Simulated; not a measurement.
## Cu3Te3As, before and after

Recipe of this trial structure of Cu3Te3As: random cell by space group and Wyckoff sites (Immm, No. 71). Lengths were set from tabulated atomic sizes, so they are only a guess.

start.cif

```cif
data_structure
_symmetry_space_group_name_H-M 'Immm'
_symmetry_Int_Tables_number 71
_cell_length_a 4.9515
_cell_length_b 7.8759
_cell_length_c 8.6565
_cell_angle_alpha 90.000
_cell_angle_beta 90.000
_cell_angle_gamma 90.000
_cell_volume 337.59
loop_
_atom_site_label
_atom_site_type_symbol
_atom_site_symmetry_multiplicity
_atom_site_Wyckoff_symbol
_atom_site_fract_x
_atom_site_fract_y
_atom_site_fract_z
_atom_site_occupancy
Cu1 Cu 4 g 0.50000 0.74471 0.50000 1
Cu2 Cu 2 c 0.00000 0.00000 0.50000 1
Te1 Te 2 a 0.00000 0.00000 0.00000 1
Te2 Te 4 h 0.00000 0.71810 0.50000 1
As1 As 2 d 0.50000 0.00000 0.50000 1
```

Computed with an electronic-structure code, DFT PBE, scalar-relativistic, plane waves, PAW. Cutoff 420 eV, Gaussian smearing, Γ-centred meshes. Cell and atoms relax first on a coarse mesh, the cell is then made exact in the group found at 0.06 to 0.08 Å, and last on a converged mesh; the steps can't lower the symmetry of their start. No spin polarisation.

end.cif

```cif
data_structure
_symmetry_space_group_name_H-M 'Immm'
_symmetry_Int_Tables_number 71
_cell_length_a 5.3540
_cell_length_b 5.4348
_cell_length_c 10.3423
_cell_angle_alpha 90.000
_cell_angle_beta 90.000
_cell_angle_gamma 90.000
_cell_volume 300.94
loop_
_atom_site_label
_atom_site_type_symbol
_atom_site_symmetry_multiplicity
_atom_site_Wyckoff_symbol
_atom_site_fract_x
_atom_site_fract_y
_atom_site_fract_z
_atom_site_occupancy
Cu1 Cu 4 i 0.50000 0.50000 0.76533 1
Cu2 Cu 2 d 0.00000 0.50000 0.00000 1
Te1 Te 2 a 0.00000 0.00000 0.00000 1
Te2 Te 4 j 0.00000 0.50000 0.74289 1
As1 As 2 c 0.50000 0.50000 0.00000 1
```

The symmetry stays Immm (No. 71). The volume per atom shrinks by 10.9 %, from 24.1 to 21.5 Å³. The shortest distance goes from 1.93 Å (Cu–Te) to 2.43 Å (Cu–As). The end is written in a standard setting, so origin, axes and order of atoms can differ from the start's.

```yaml
Volume_per_atom: 21.50 Å³
Density: 7.16 g/cm³
Formation_energy: +0.16 eV/atom
Gap_on_the_8×8×8_mesh_of_the_7-atom_cell: 0 eV (a metal)
```

Energies over the elements count from the elements' standard structures at the same level, with no fitted energy shifts. A positive value: parting into the elements would lower its energy.

The last run used Gaussian smearing of 0.10 eV. These runs have no spin–orbit coupling, which can matter for Te. The reference forms of As and Te are held partly by dispersion forces, which this level lacks. A structure relaxed within its symmetry needn't be a true minimum. Another cell of the same search, in Pm, lies 88 meV/atom lower, so this cell isn't the stable form at this level.

Time and hardware: 3 of the runs behind this (PBE cell relaxation; inputs of 7 atoms) took 5.1 to 5.4 min of wall time each, on 1 to 4 threads of Arm Neoverse V1. Launch command of the longest: `dft run input.yaml --threads 4 --pin off --max-ram 10240MiB --backend cpu --events-out ev --progress --plain --runs-dir out`. The hosts were shared, so the times are rough. The program was a development build.
